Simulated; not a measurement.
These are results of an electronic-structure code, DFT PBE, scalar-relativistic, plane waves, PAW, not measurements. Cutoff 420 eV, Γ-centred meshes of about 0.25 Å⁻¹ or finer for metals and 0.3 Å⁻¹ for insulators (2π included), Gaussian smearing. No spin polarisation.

All energies are static (0 K, no zero-point motion).

Two relaxed structures of CsCuAg₃:

A.

```cif
data_structure
_symmetry_space_group_name_H-M 'P4mm'
_symmetry_Int_Tables_number 99
_cell_length_a 4.8580
_cell_length_b 4.8580
_cell_length_c 5.5082
_cell_angle_alpha 90.000
_cell_angle_beta 90.000
_cell_angle_gamma 90.000
_cell_volume 130.00
loop_
_atom_site_label
_atom_site_type_symbol
_atom_site_symmetry_multiplicity
_atom_site_Wyckoff_symbol
_atom_site_fract_x
_atom_site_fract_y
_atom_site_fract_z
_atom_site_occupancy
Cs1 Cs 1 b 0.50000 0.50000 0.08222 1
Cu1 Cu 1 a 0.00000 0.00000 0.36062 1
Ag1 Ag 2 c 0.00000 0.50000 0.57039 1
Ag2 Ag 1 a 0.00000 0.00000 0.85725 1
```

B.

```cif
data_structure
_symmetry_space_group_name_H-M 'P6/mmm'
_symmetry_Int_Tables_number 191
_cell_length_a 5.4722
_cell_length_b 5.4722
_cell_length_c 6.4816
_cell_angle_alpha 90.000
_cell_angle_beta 90.000
_cell_angle_gamma 120.000
_cell_volume 168.09
loop_
_atom_site_label
_atom_site_type_symbol
_atom_site_symmetry_multiplicity
_atom_site_Wyckoff_symbol
_atom_site_fract_x
_atom_site_fract_y
_atom_site_fract_z
_atom_site_occupancy
Cs1 Cs 1 a 0.00000 0.00000 0.00000 1
Cu1 Cu 1 b 0.00000 0.00000 0.50000 1
Ag1 Ag 3 g 0.50000 0.00000 0.50000 1
```

Question: Which form is favoured at zero pressure, and by what margin per atom?

Answer: B is lower, by 109 meV/atom. A has space group P4mm (No. 99), 26.0 Å³/atom and no gap on its mesh; B has space group P6/mmm (No. 191), 33.6 Å³/atom and no gap. Counting all near atoms (those within 1.25 times the shortest distance at each site; a plus sign parts nearer from farther groups; a slash parts the counts of unlike sites), A has Cs 16, Cu 6, Ag 4/6 and B has Cs 2, Cu 6+2, Ag 6. The lower one is the more open, so pressure narrows the difference. Even the lower one lies +0.13 eV/atom against the reference forms of the elements (uncorrected), so neither is stable at this level. Both come from trial cells of a structure search.

With atoms moved at random, B came back. A had no clear such test and can be a saddle point.

Wall times, where recorded: PBE cell relaxation (2 runs, 5 atoms), 56 s to 6.8 min each on one thread; PBE phonon run, 5.7 min on 3 threads. They ran on Arm Neoverse V2. Launch command of the longest: `dft run input.yaml --threads 1 --pin off --max-ram 2560MiB --backend cpu --events-out ev --progress --plain --runs-dir out`. This isn't a like-for-like benchmark. The hosts were shared, so the times are rough. The program was a development build.
